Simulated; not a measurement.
The cell is AlIn₃Sb₄, ordered on the zincblende lattice (P-4m2) with 8 atoms a cell; cell and atoms were relaxed with r2SCAN. Space group P-4m2 (No. 115), tetragonal; a = 4.567 Å, c = 12.906 Å in the conventional setting, 33.65 Å³ an atom. Al is surrounded by 4 Sb at 2.71 Å; Sb is surrounded by 2 Al at 2.71 Å and 2 In at 2.83 Å; In is surrounded by 4 Sb at 2.82–2.83 Å; Sb is surrounded by 4 In at 2.82 Å; In is surrounded by 4 Sb at 2.82 Å.

```
Al Sb In
1.0
     4.56735    0.00000    0.00000
     0.00000    4.56735    0.00000
     0.00000    0.00000   12.90587
Al Sb In
1 4 3
Direct
  0.00000 0.00000 0.00000
  0.00000 0.50000 0.11292
  0.50000 0.00000 0.37128
  0.00000 0.50000 0.62872
  0.50000 0.00000 0.88708
  0.50000 0.50000 0.24268
  0.00000 0.00000 0.50000
  0.50000 0.50000 0.75732
```

The questions ask for values computed with an electronic-structure code on this geometry. (Calculated; non-magnetic; the phase may be known or hypothetical.)

Question: What gap does PBE give, and where are the band edges?

Answer: PBE gives a direct gap of 0.02 eV at Γ. (This is within a few times the smearing of 0.02 eV, so the filling near the edges can be smeared.)

Question: Estimate the gap with PBE+SOC on 6×6×2.

Answer: With PBE+SOC the gap is 0.06 eV and direct, at Γ. (This is within a few times the smearing of 0.02 eV, so the filling near the edges can be smeared.) The gap differs by +0.04 eV from PBE's.

Question: What does r2SCAN give for the gap (6×6×2 mesh)?

Answer: r2SCAN gives a direct gap of 0.46 eV at Γ. The gap differs by +0.44 eV from PBE's.

Question: What does HSE06 give for the gap (4×4×2 mesh)?

Answer: The HSE06 gap is direct at Γ: 0.71 eV. The gap differs by +0.69 eV from PBE's.

Question: Roughly how does the cost of the HSE06 run (4×4×2) compare with r2SCAN's (6×6×2)?

Answer: About 14 times as much (7 core-minutes against 28 core-seconds, on 4 threads of Intel(R) Xeon(R) 6975P-C (Granite Rapids), with other jobs on the host).

Only the levels marked +SOC include spin-orbit coupling.

Gaps or overlaps of about a tenth of an eV are at the limit of these meshes: between the points read a gap can be smaller or closed.

The meshes of the hybrids are coarse, so their gaps aren't converged to the digits shown.

Small gaps with spin-orbit coupling can be splittings of inverted bands, not the fundamental gap; semilocal functionals often invert bands that the real crystal keeps in order.

Gaps under 0.1 eV (PBE, PBE+SOC) can't be told from a closed one: the bands may be in normal order or already inverted, which a gap's size doesn't show.
